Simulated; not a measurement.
All numbers below come from an electronic-structure code, DFT PBE, scalar-relativistic, plane waves, PAW. All cells share a 420 eV cutoff and Γ-centred k meshes spaced about 0.3 Å⁻¹ or finer (0.25 for metals, 2π included). These runs have no spin polarisation.

Temperature and zero-point effects are left out.

Compare these two cells of TiRuN₂, each relaxed at this level.

A.

Space group I-42d (No. 122). a = 4.536 Å, b = 4.536 Å, c = 9.311 Å, α = 90.00°, β = 90.00°, γ = 90.00°
| atom | site | symmetry | x | y | z |
| --- | --- | --- | --- | --- | --- |
| Ti | 4a | -4.. | 0.0000 | 0.0000 | 0.0000 |
| Ru | 4b | -4.. | 0.5000 | 0.5000 | 0.0000 |
| N | 8d | .2. | 0.2500 | 0.2550 | 0.3750 |

B.

Space group I4_1/amd:1 (No. 141). a = 4.302 Å, b = 4.302 Å, c = 8.430 Å, α = 90.00°, β = 90.00°, γ = 90.00°
| atom | site | symmetry | x | y | z |
| --- | --- | --- | --- | --- | --- |
| Ti | 4a | -4m2 | 0.0000 | 0.5000 | 0.2500 |
| Ru | 4b | -4m2 | 0.5000 | 0.0000 | 0.2500 |
| N | 8e | 2mm. | 0.0000 | 0.0000 | 0.2469 |

Question: Which form is favoured at zero pressure, and by what margin per atom?

Answer: A is lower, by 29 meV/atom. A has the chalcopyrite type, space group I-42d (No. 122), 12.0 Å³/atom and no gap on its mesh; B has Ti and Ru ordered on rock salt sites, space group I4_1/amd (No. 141), 9.8 Å³/atom and no gap. Counting N atoms around Ru and Ti (those within 1.25 times the shortest such distance or 1.15 times the sum of covalent radii), A has Ti 4, Ru 4 and B has Ti 6, Ru 6. The lower one is the more open, so pressure narrows the difference. In A, Ti has 4 N at 1.97 Å, 8 Ru at 3.21–3.25 Å and 4 Ti at 3.25 Å; Ru has 4 N at 1.99 Å, 8 Ti at 3.21–3.25 Å and 4 Ru at 3.25 Å; N has 2 Ti at 1.97 Å and 2 Ru at 1.99 Å. In B, Ti is surrounded by 6 N at 2.08–2.15 Å, 4 Ti at 3.01 Å and 8 Ru at 3.01–3.04 Å; around Ru lie 6 N at 2.13–2.15 Å, 4 Ru at 3.01 Å and 8 Ti at 3.01–3.04 Å; around N lie 3 Ti at 2.08–2.15 Å and 3 Ru at 2.13–2.15 Å. Both come from trial cells of a structure search, whose lowest cell (P3m1, 10.8 Å³/atom) lies 56 meV/atom below the lower of the two.

For metals, differences of a few meV/atom aren't resolved. Trial moments fell under 0.15 μB along the way in I-42d and I4_1/amd; another start might hold them. Cells relaxed within their symmetry can be saddle points. Some types were kept out of the candidates beforehand, so the set may lack a known form.

Time and hardware: 5 of the runs behind this (PBE cell relaxation; inputs of 4 to 8 atoms) took 69 s to 3 min of wall time each (median 1.8 min), on one thread of Intel Xeon at 2.7 GHz. Launch command: `dft run input.yaml --threads 1 --pin off --max-ram 2560MiB --backend cpu --events-out ev --progress --plain --runs-dir out`. The hosts were shared, so the times are rough. The program was a development build.
